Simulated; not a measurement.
All numbers below come from DFT PBE, scalar-relativistic, plane waves, PAW. Settings: cutoff 420 eV, Γ-centred meshes spaced at most about 0.3 Å⁻¹, and about 0.25 Å⁻¹ or finer for metals (2π included), Gaussian smearing. No spin polarisation.

Each guess is relaxed in cell and atoms at zero pressure, on a coarse mesh first where it starts far from rest and then on a converged one. The steps can't lower the symmetry of the start, but it can rise. Energies are static (0 K, no zero-point motion).

Two unrelaxed guesses for AlB₂Sb₃:

Guess 1.

Space group P3m1 (No. 156). a = 3.853 Å, b = 3.853 Å, c = 9.438 Å, α = 90.00°, β = 90.00°, γ = 120.00°
| atom | site | symmetry | x | y | z |
| --- | --- | --- | --- | --- | --- |
| Al | 1b | 3m. | 0.3333 | 0.6667 | 0.4167 |
| B | 1a | 3m. | 0.0000 | 0.0000 | 0.7500 |
| B | 1c | 3m. | 0.6667 | 0.3333 | 0.0833 |
| Sb | 1a | 3m. | 0.0000 | 0.0000 | 0.0000 |
| Sb | 1b | 3m. | 0.3333 | 0.6667 | 0.6667 |
| Sb | 1c | 3m. | 0.6667 | 0.3333 | 0.3333 |

Guess 2.

Space group I-4m2 (No. 119). a = 3.853 Å, b = 3.853 Å, c = 16.347 Å, α = 90.00°, β = 90.00°, γ = 90.00°
```
atom  site  symmetry       x       y       z
  Al    2a      -4m2  0.0000  0.0000  0.0000
   B    4e      2mm. 0.5000  0.5000  0.1667
  Sb    2d      -4m2  0.5000  0.0000  0.2500
  Sb    4f      2mm. 0.0000  0.5000  0.4167
```

Question: Do they relax into the same structure? If not, which is lower?

Answer: No. Guess 2 ends lower, by 25 meV/atom. Guess 1: P3m1 at 20.2 Å³/atom → P3m1 at 22.0 Å³/atom; Guess 2: I-4m2 at 20.2 Å³/atom → I-4m2 at 21.9 Å³/atom. Counting Sb atoms around Al and B (those within 1.25 times the shortest such distance or 1.15 times the sum of covalent radii), the end of guess 1 and the end of guess 2 both have Al 4, B 4. End of guess 1. Conventional cell: a = 3.923 Å, c = 9.900 Å. Around Al lie 4 Sb at 2.55–2.69 Å; B on its first site has 4 Sb at 2.29–2.38 Å; around Sb on its first site lie 4 B at 2.29–2.37 Å; 3 more sites not described. End of guess 2. Conventional cell: a = 3.918 Å, c = 17.146 Å. Al has 4 Sb at 2.61 Å; B is surrounded by 4 Sb at 2.34 Å; around Sb on a site of symmetry -4m2 lie 4 B at 2.34 Å; 1 more site not described.

Ends held by symmetry can be saddle points. Neither end is the lowest form computed: that has Al and B ordered on wurtzite sites, space group Cmc2_1 (No. 36) and lies 51 meV/atom below the better end. Even the lowest of the cells shown lies +0.33 eV/atom against the elements. For metals, differences of a few meV/atom aren't resolved. These runs have no spin–orbit coupling, which can matter for Sb. Some types were kept out of the candidates beforehand, so the set may lack a known form.
